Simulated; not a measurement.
# Equation of state of silicon, beta-Sn type

Level of theory: DFT, revPBE, plane waves (420 eV) with PAW, scalar-relativistic. The PAW files were generated under PBE, with cores re-solved for the functional.

The cell is scaled uniformly from the relaxed one, with fractional coordinates and shape fixed. Energies are extrapolated to zero smearing, pressures are those at the given smearing. Because the bonds are stretched with the cell, B₀ of this curve lies above the true bulk modulus of such a structure. Magnetic state: spin not included.

| V (Å³/atom) | E − E₀ (meV/atom) | P (GPa) |
| --- | --- | --- |
| 13.652 | 93.4 | 18.05 |
| 14.272 | 38.3 | 10.68 |
| 14.893 | 8.9 | 4.76 |
| 15.514 | 0.0 | 0.02 |
| 16.134 | 7.5 | -3.77 |
| 16.755 | 28.3 | -6.80 |
| 17.375 | 59.6 | -9.19 |

(1) Fit a third-order Birch-Murnaghan equation.

Answers

(1) V₀ = 15.52 Å³/atom, B₀ = 106 GPa, B₀′ = 4.5.

Timing: 7 timed runs behind this (revPBE equation of state; inputs of 2 atoms) took 3.5 to 5.6 s of wall time each (median 3.8 s), on 2 threads (processor not recorded). The program was a development build.
